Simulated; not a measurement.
LDA, PBE, PBEsol and r²SCAN on Ni

```
CELL_PARAMETERS angstrom
0.00000 1.75960 1.75960
1.75960 0.00000 1.75960
1.75960 1.75960 0.00000
ATOMIC_POSITIONS crystal
Ni 0.00000 0.00000 0.00000
```

The structure comes from a relaxation in the same program, started in the fcc type, and has space group Fm-3m. Whether it is a known phase or the ground state wasn't checked.

One fixed cell is solved with several functionals by LAPW (all electrons), scalar-relativistically. A positive pressure means that the functional wants a larger cell.

The runs use a Γ-centred 18×18×18 k mesh, Fermi–Dirac smearing of 0.08 eV, basis error target 1 meV/atom, spin-polarised from start moments Ni 1.5 μB.

| setting | P (GPa) | spin moment on Ni (μB) | lowest spin-up level at Γ above −25 eV, from the valence-band top or, without a gap, the Fermi level (eV) |
| --- | --- | --- | --- |
| PBE | -0.01 | 0.65 | -9.11 |
| LDA | -17.15 | 0.63 | -9.09 |
| PBEsol | -9.78 | 0.65 | -9.15 |
| r²SCAN | -6.82 | 0.81 | -9.53 |

Cost: 4 timed runs behind this needed 19 to 37 s of wall time each, on one thread (processor not recorded). The program was a development build.
